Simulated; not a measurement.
Free-standing sheet of Y$_{2}$C (a trial structure of the M2X type):

```xyz
3
Lattice="3.5215 0.0000 0.0000 -1.7608 3.0497 0.0000 0.0000 0.0000 30.0000" Properties=species:S:1:pos:R:3 pbc="T T F"
Y     0.0000    2.0332   16.3545
Y     1.7608    1.0166   13.6455
C     0.0000    0.0000   15.0000
```

Method: DFT PBE+D3(BJ), scalar-relativistic, plane waves, PAW. Plane waves to 420 eV, a k mesh through Γ of 15×15×1 on the computed 3-atom cell and Gaussian smearing (0.10 eV); no spin polarisation. The sheet is isolated along c (Coulomb cut-off).

Without a field its gap is none (metal or semimetal).

Q: An external electric field is applied along +c with the atoms held. How do the gap, the energy and the largest force respond?

A:
```json
{"field (V/Å)": "-0.20", "gap": "none (metal or semimetal)", "ΔE (meV/cell)": "-9.6", "largest force (eV/Å)": "0.021"}
{"field (V/Å)": "+0.10", "gap": "none (metal or semimetal)", "ΔE (meV/cell)": "-2.4", "largest force (eV/Å)": "0.011"}
{"field (V/Å)": "+0.20", "gap": "none (metal or semimetal)", "ΔE (meV/cell)": "-9.6", "largest force (eV/Å)": "0.021"}
{"field (V/Å)": "+0.35", "gap": "none (metal or semimetal)", "ΔE (meV/cell)": "-29.5", "largest force (eV/Å)": "0.036"}
```

In some of the runs charge leaks into the vacuum, so their work functions can be off.

Wall time of the runs with 3 atoms in the input: PBE+D3(BJ) single point (4 runs), 27 to 37 s each; PBE+D3(BJ) cell relaxation, 52 s. They ran on one thread (processor not recorded). This isn't a like-for-like benchmark. The program was a development build.
